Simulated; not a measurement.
Computed with DFT PBE, scalar-relativistic, plane waves, PAW. All cells share a 420 eV cutoff and Γ-centred k meshes spaced about 0.3 Å⁻¹ or finer (0.25 for metals, 2π included). No spin polarisation.

This relaxed Be2CdS3 cell comes from a structure search over trial cells.

```cif
data_structure
_symmetry_space_group_name_H-M 'P 1'
_symmetry_Int_Tables_number 1
_cell_length_a 6.3759
_cell_length_b 6.3759
_cell_length_c 5.9728
_cell_angle_alpha 90.000
_cell_angle_beta 90.000
_cell_angle_gamma 60.078
_cell_volume 210.44
loop_
_atom_site_label
_atom_site_type_symbol
_atom_site_fract_x
_atom_site_fract_y
_atom_site_fract_z
_atom_site_occupancy
Be1 Be 0.48551 0.16837 0.50451 1
Be2 Be 0.83163 0.51449 0.50451 1
Be3 Be 0.51449 0.83163 0.00451 1
Be4 Be 0.16837 0.48551 0.00451 1
Cd1 Cd 0.17837 0.82163 0.49927 1
Cd2 Cd 0.82163 0.17837 0.99927 1
S1 S 0.54857 0.83652 0.36125 1
S2 S 0.16348 0.45143 0.36125 1
S3 S 0.78346 0.21654 0.42422 1
S4 S 0.45143 0.16348 0.86125 1
S5 S 0.83652 0.54857 0.86125 1
S6 S 0.21654 0.78346 0.92422 1
```

**Question.** Does it survive phonon and random-displacement tests?

**Answer.** As far as tested, yes. The phonons at Γ show no imaginary mode. After random moves of the atoms it relaxes back. Other q points weren't tested. The optical modes at Γ run from 72 to 540 cm⁻¹ without the long-range field that lifts LO modes in polar insulators. Be is surrounded by 4 S at 2.12–2.14 Å; around Cd lie 4 S at 2.55–2.56 Å; S on a site of symmetry 1 is surrounded by 3 Be at 2.12–2.14 Å and 1 Cd at 2.55 Å; S on a site of symmetry m is surrounded by 2 Be at 2.12 Å and 2 Cd at 2.55–2.56 Å.

Wall times, where recorded: PBE cell relaxation (12 atoms), 81 s on one thread; PBE phonon run, 5.5 min on 3 threads. They ran on Arm Neoverse V1. Launch command of the longer: `dft run input.yaml --threads 3 --pin off --max-ram 7680MiB --backend cpu --events-out ev --progress --plain --runs-dir out`. The times give a sense of scale, and aren't a controlled comparison. The hosts were shared, and the program was a development build.
